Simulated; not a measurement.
Structure optimisation: phosphorus, omega (AlB2-type)

Computed with DFT, BLYP, plane waves (420 eV) with PAW, scalar-relativistic. (PAW data from PBE, frozen cores regenerated.)

k-point mesh 8×8×12, Fermi-Dirac smearing 0.1 eV, no spin polarisation. Cell and atoms relax.

Starting structure:

```yaml
crystal:
  lattice:
    - [4.4144220315, 0.0, 0.0]
    - [-2.2072110158, 3.8230016223, 0.0]
    - [0.0, 0.0, 2.7060407053]
  atoms:
    - { symbol: P, position: [0.0, 0.0, 0.0] }
    - { symbol: P, position: [0.3333333333, 0.6666666667, 0.5] }
    - { symbol: P, position: [0.6666666667, 0.3333333333, 0.5] }
hamiltonian:
  xc: blyp
  pseudopotentials:
    kind: paw
    paw:
      P: "pseudopotentials/P.paw"
basis:
  ecutwfc: 420
  fft_grid_basis: typed
kpoints:
  mp_grid: { grid: [8, 8, 12], shift: [0, 0, 0] }
magnetization:
  spin_polarized: false
scf:
  occupations: { method: fermi_dirac, width: 0.1 }
relax:
  max_steps: 60
  f_tol: 0.01
  cell: {}
output:
  write_density: true
  write_potential: true
  elf: true
  volumetric_format: npy
```

Question: The pressure at the start is 6.4 GPa. By how much does the volume change?

Answer: From 15.22 to 16.55 Å³ per atom, 8.7 %. The final cell has a = 4.740 Å, c = 2.552 Å (c/a = 0.538).

Question: How much energy does the relaxation gain?

Answer: 54.4 meV per atom.

The BLYP relaxation behind this (3 atoms in its input) took 14 s on 2 threads (processor not recorded). The program was a development build.
